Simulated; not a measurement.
**Energy ranking of Sn₂TeO₂ structures**

Level of theory: DFT PBE, scalar-relativistic, plane waves, PAW. All cells share a 420 eV cutoff and Γ-centred k meshes spaced at most about 0.3 Å⁻¹ (about 0.25 or finer for metals, 2π included). No spin polarisation.

The zero of energy is the elements' standard structures at the same level (O₂ as a molecule); no fitted shifts are applied. The references include grey tin.

All energies are static (0 K, no zero-point motion). Only the structures computed here compete, so a lower one can exist. Weakly bound directions are ill-defined at this level, which has no dispersion term (P4/mbm), and this can change margins and order among such cells. These runs have no spin–orbit coupling, which can matter for Te. The reference form of Te is held partly by dispersion forces, which this level lacks.

Invented guesses were relaxed alike, and ends that match in structure were merged. ΔE counts from the first row. Coordination counts O or Te atoms around Sn (for each partner element, those within 1.25 times its shortest distance or 1.15 times the sum of covalent radii, where it is the nearest in units of that sum or under 1.3; the shortest distance is added where it is long for a bond). The ends were matched against large subsets of the Crystallography Open Database and the Materials Project, so a missing match doesn't prove that a structure is unreported.

| # | reached from | type and space group | atoms | Å³/atom | coordination | ΔE (meV/atom) | gap on mesh (eV) | in databases |
| --- | --- | --- | --- | --- | --- | --- | --- | --- |
| 1 | PrSi2Ni2 type (I4/mmm) | I4/mmm (No. 139) | 5 | 18.7 | Sn 8 | 0 | 0.00 | no match |
| 2 | EuMn2Sb2 type (P-3m1) | P-3m1 (No. 164) | 5 | 19.4 | Sn 7 | 137 | 0.00 | no match |
| 3 | Er2InCu2 type (P4/mbm) | P4/mbm (No. 127) | 10 | 26.2 | Sn 2 | 479 | 0.00 | no match |
| 4 | random cell | Cmmm (No. 65) | 5 | 23.9 | Sn 5 from 2.5 Å | 624 | 0.00 | no match |
| 5 | random cell | P-6m2 (No. 187) | 5 | 22.7 | Sn 4 | 936 | 0.00 | no match |
| 6 | random cell | P6/mmm (No. 191) | 5 | 22.9 | Sn 1 | 1031 | 0.00 | no match |

The lowest: Space group I4/mmm (No. 139), tetragonal, a = 3.798 Å, c = 12.946 Å. Around Sn lie 4 O at 2.25 Å and 4 Te at 3.37 Å; around Te lie 8 Sn at 3.37 Å, 8 O at 3.75 Å and 4 Te at 3.80 Å; O has 4 Sn at 2.25 Å, 4 O at 2.69 Å and 4 Te at 3.75 Å. Its energy over the elements is −0.91 eV/atom. It lies below the elements, which doesn't yet make it stable against other compounds or structures. An observed structure of this formula, if there is one, may be missing.

Space group I4/mmm (No. 139). a = 3.798 Å, b = 3.798 Å, c = 12.946 Å, α = 90.00°, β = 90.00°, γ = 90.00°
```tsv
atom	site	symmetry	x	y	z
Sn	4e	4mm	0.5000	0.5000	0.1573
Te	2a	4/mmm	0.0000	0.0000	0.0000
O	4d	-4m2	0.5000	0.0000	0.2500
```

The second: Space group P-3m1 (No. 164), trigonal, a = 4.081 Å, c = 6.738 Å. Sn is surrounded by 1 O at 2.11 Å, 3 O at 2.43 Å and 3 Te at 3.10 Å; around Te lie 6 Sn at 3.10 Å and 6 O at 3.52 Å; O has 1 Sn at 2.11 Å, 3 Sn at 2.43 Å, 3 O at 2.79 Å and 3 Te at 3.52 Å. Counting O or Te atoms around Sn, the first has Sn 8 and the second has Sn 7. Cells relaxed within their symmetry can be saddle points.

```cif
data_structure
_symmetry_space_group_name_H-M 'P-3m1'
_symmetry_Int_Tables_number 164
_cell_length_a 4.0809
_cell_length_b 4.0809
_cell_length_c 6.7378
_cell_angle_alpha 90.000
_cell_angle_beta 90.000
_cell_angle_gamma 120.000
_cell_volume 97.17
loop_
_atom_site_label
_atom_site_type_symbol
_atom_site_symmetry_multiplicity
_atom_site_Wyckoff_symbol
_atom_site_fract_x
_atom_site_fract_y
_atom_site_fract_z
_atom_site_occupancy
Sn1 Sn 2 d 0.33333 0.66667 0.29842 1
Te1 Te 1 a 0.00000 0.00000 0.00000 1
O1 O 2 d 0.33333 0.66667 0.61125 1
```

Some types were kept out of the candidates beforehand, so the set may lack a known form.
